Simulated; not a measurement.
# Trial structures of Nb2SnTe3: starts and ends

All numbers below come from DFT PBE, scalar-relativistic, plane waves, PAW. All cells share a 420 eV cutoff and Γ-centred k meshes spaced at most about 0.3 Å⁻¹ (about 0.25 or finer for metals, 2π included). Collinear spin in cells that started with moments and kept them past the coarse steps, no spin elsewhere.

Each guess was relaxed in cell and atoms at zero pressure, within the symmetry of its start. Temperature and zero-point effects are left out. Coordination counts Te atoms around Nb and Sn (those within 1.25 times the shortest such distance or 1.15 times the sum of covalent radii, 1.27 where that leaves under three; a plus sign parts nearer from farther groups; the shortest distance is added where it exceeds 1.18 times the sum of covalent radii; a slash parts the counts of unlike sites).

| guess | made from | start group | V start (Å³/atom) | end group | V end (Å³/atom) | coordination at the end | gap on mesh (eV) | E over the lowest end (meV/atom) |
| --- | --- | --- | --- | --- | --- | --- | --- | --- |
| 1 | random cell | P6/mmm | 28.9 | P6/mmm | 40.0 | Nb 3, Sn 2 | 0 | 743 |
| 2 | YB2Ru3 type | P6/mmm | 27.2 | P6/mmm | 29.1 | Nb 6, Sn 12 from 4.2 Å | 0 | 163 |
| 3 | CeGa2Cu3 type | Cmmm | 24.9 | Cmmm | 26.0 | Nb 6, Sn 10 from 3.4 Å | 0 | 243 |
| 4 | Y2Al3Fe type | R-3m | 30.1 | ? | ? | ? | ? | ? |
| 5 | Zr2As3S type | P4mm | 24.3 | P4mm | 25.0 | Nb 5/4+4, Sn 8 from 3.6 Å | 0 | 0 |

Guess 4 as it starts:

Space group R-3m:H (No. 166). a = 6.414 Å, b = 6.414 Å, c = 15.222 Å, α = 90.00°, β = 90.00°, γ = 120.00°
| atom | site | symmetry | x | y | z |
| --- | --- | --- | --- | --- | --- |
| Nb | 6c | 3m | 0.3333 | 0.6667 | 0.2924 |
| Sn | 3a | -3m | 0.0000 | 0.0000 | 0.0000 |
| Te | 9d | .2/m | 0.8333 | 0.1667 | 0.1667 |

Problem. Predict the end of this guess and its energy over the lowest end.

Solution. It ends in space group R-3m (No. 166), with a = 6.201 Å, c = 17.163 Å, 31.8 Å³/atom and no gap. It lies 0.69 eV/atom over the lowest end, above guess 3 and below guess 1. Counting Te atoms around Nb and Sn, this end has Nb 6, Sn 6 from 3.4 Å and the lowest (guess 5) has Nb 5/4+4, Sn 8 from 3.6 Å.

```
Nb Sn Te
1.0
     3.10071    1.79019    5.72095
    -3.10071    1.79019    5.72095
     0.00000   -3.58039    5.72095
Nb Sn Te
2 1 3
Direct
  0.56362 0.56362 0.56362
  0.43638 0.43638 0.43638
  0.00000 0.00000 0.00000
  0.00000 0.50000 0.00000
  0.50000 0.00000 0.00000
  0.00000 0.00000 0.50000
```

Formation energies are uncorrected and refer to the elements' standard structures at the same level. The references include grey tin.

Problem. Is the lowest end bound against the elements?

Solution. No: its formation energy is +0.13 eV/atom. A positive value: parting into the elements would lower its energy.

These runs have no spin–orbit coupling, which can matter for Te. A magnetic state wasn't ruled out in cells without spin, among them P6/mmm at 29.1 Å³/atom. The reference form of Te is held partly by dispersion forces, which this level lacks. Cells relaxed within their symmetry can be saddle points. A lower structure may well exist outside this small set. Some types were kept out of the candidates beforehand, so the set may lack a known form.

Cost: 5 of the runs behind this (PBE cell relaxation; inputs of 6 atoms) needed 2 to 21 min of wall time each (median 3.8 min), on one thread of Arm Neoverse V1. Launch command: `dft run input.yaml --threads 1 --pin off --max-ram 2560MiB --backend cpu --events-out ev --progress --plain --runs-dir out`. The hosts were shared, so the times are rough. The program was a development build.
